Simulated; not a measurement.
An input:

```yaml
crystal:
  lattice:
    - [-3.1714632034, 2.7289052637, 1.4247076948]
    - [2.7289052637, -3.1714632034, 1.4247076948]
    - [2.4205146751, 2.4205146751, -2.235253372]
  atoms:
    - { symbol: Os, position: [0.9790092243, 0.0209907757, 1.0] }
    - { symbol: Os, position: [0.7709907757, 0.2290092243, 0.5] }
hamiltonian:
  xc: blyp
  pseudopotentials:
    kind: paw
    paw:
      Os: "pseudopotentials/Os.paw"
basis:
  ecutwfc: 420
  fft_grid_basis: typed
kpoints:
  mp_grid: { grid: [18, 18, 13], shift: [0, 0, 0] }
magnetization:
  spin_polarized: false
scf:
  occupations: { method: fermi_dirac, width: 0.1 }
  lower_state_search: "off"
output:
  stress: true
```

Terminal output

```
Engine: dft, x86_64-unknown-linux-gnu
Pseudopotentials: kind: paw
Pseudopotential: Os, paw, valence charge 16, recommended cutoff 420 eV (normal) 
Functional definition: BLYP
  parameter beta = 0.0042
  parameter a = 0.04918
  parameter b = 0.132
  parameter c = 0.2533
  parameter d = 0.349
  exchange = b88_x(beta = beta)
  correlation = lyp_c(a = a, b = b, c = c, d = d)
Crystal: 2 atoms, lattice volume = 34.858 Å³
Basis set: ecut = 420 eV, 669 PW (Γ), exchange–correlation on 60×60×60 points (8 copies of the dense FFT grid, shifted against one another)
Bands: 20, of which v1, the nominal top of the filled ones, is band 16 counted from 1 (15 counted from 0)
Symmetry: 4 space group operations
Space group: C2/c (ITA 15), of the structure as read, at distance tolerance 3.3e-5 Å
k-points: 1117 of 4212
Non-local potential: Os, projectors of the file, l = 0: 3, l = 1: 2, l = 2: 2, l = 3: 1
PAW form: soft (Blöchl's): semilocal exchange-correlation on the pseudo side does not see the compensation charge
PAW frozen core: Os, regenerated for the run's functional, and the local potential with it (the file was generated under x = pbe(κ = 0.804, μ = 0.2195149727645171), c = pbe(β = 0.06672455060314922))
PAW one-centre angular grid: Os, 590 points (default); XC on 64 Gauss nodes
Initial density: superposition of atomic densities (neutral atoms: chi_scale 0, normalization atom), corrected by the library's trained network
Initial wavefunctions: pseudopotential atomic-orbital guess
Functional: x = b88, c = lyp
SCF iter   1: F=—  HF=-22818.201256 eV  |F-HF|=—  |Δ(HF+E_count)|=         —  Δρ=1.25e-2  dr2=4.02e-2  ethr=1.77e-3  ⟨swp⟩=4.2  Hψ=86446  notcnv=0
SCF iter   2: F=—  HF=-22818.199145 eV  |F-HF|=—  |Δ(HF+E_count)|=   2.11e-3  Δρ=7.43e-3  dr2=1.47e-2  ethr=1.26e-4  ⟨swp⟩=1.0  Hψ=31276  notcnv=0
SCF iter   3: F=—  HF=-22818.198269 eV  |F-HF|=—  |Δ(HF+E_count)|=   8.76e-4  Δρ=1.07e-3  dr2=3.32e-4  ethr=4.61e-5  ⟨swp⟩=2.0  Hψ=30842  notcnv=0
SCF iter   4: F=—  HF=-22818.198344 eV  |F-HF|=—  |Δ(HF+E_count)|=   7.50e-5  Δρ=2.43e-4  dr2=2.47e-5  ethr=1.04e-6  ⟨swp⟩=2.2  Hψ=28609  notcnv=0
SCF iter   5: F=—  HF=-22818.198352 eV  |F-HF|=—  |Δ(HF+E_count)|=   7.58e-6  Δρ=7.10e-5  dr2=1.33e-6  ethr=7.72e-8  ⟨swp⟩=2.0  Hψ=31169  notcnv=0
SCF iter   6: F=-22818.198353 eV  HF=-22818.198353 eV  |F-HF|=1.92e-8  |Δ(HF+E_count)|=   1.05e-6  Δρ=1.43e-5  dr2=7.37e-8  ethr=3.13e-10  ⟨swp⟩=3.1  Hψ=91916  notcnv=0
SCF 1 converged in 6 iterations: F = -22818.198353 eV  dr2 = 7.37e-8
SCF converged after 6 iterations
Free energy (F): -22818.198353 eV
Harris-Foulkes:  -22818.198353 eV  (|F-HF|=1.92e-8)
Internal energy: -22818.149493 eV  (E = F + TS)
E sigma→0 (E₀):  -22818.173923 eV
Entropy (-TS):   -0.048860 eV (-24.430 meV/atom)
Fermi energy:    20.315410 eV
--- Per-component energies (eV) ---
  E_band       = -293.357439
  E_kinetic    = 1116.779484
  E_local      = -2160.034138  (includes V_loc(G=0)·N_el)
  E_nonlocal   = -6.419014
  E_hartree    = 862.224569
  E_xc         = -521.758791
  E_vxc        = -552.225892  (∫ρ·V_xc dr)
  E_paw        = -18080.668509  (= ΣΔE_a)
  E_vpaw       = -415.899775  (= ΣTr[D̂ρ^β])
  E_aug_tail   = -0.000160  (compensation charges beyond the density's cutoff)
  E_ewald      = -4028.583395
  E_core_change = 0.310460  (= ΣΔE_core)
  E_smearing   = -0.048860  (= −TS)
  E_closure    = 0.000000  (closes the sum)
  Σ components = -22818.198353   (vs F -22818.198353, Δ=0.00e0)
--- Stress (GPa, compression-positive) ---
      -20.403133      -0.012512      -0.537858
       -0.012512     -20.403133      -0.537858
       -0.537858      -0.537858     -17.049646
  P = ⅓ Tr σ = -19.2853 GPa (-192.853 kbar)
```

The BLYP equation of state behind this (2 atoms in its input) took 9.8 s (wall time) on 2 threads (processor not recorded). The program was a development build.
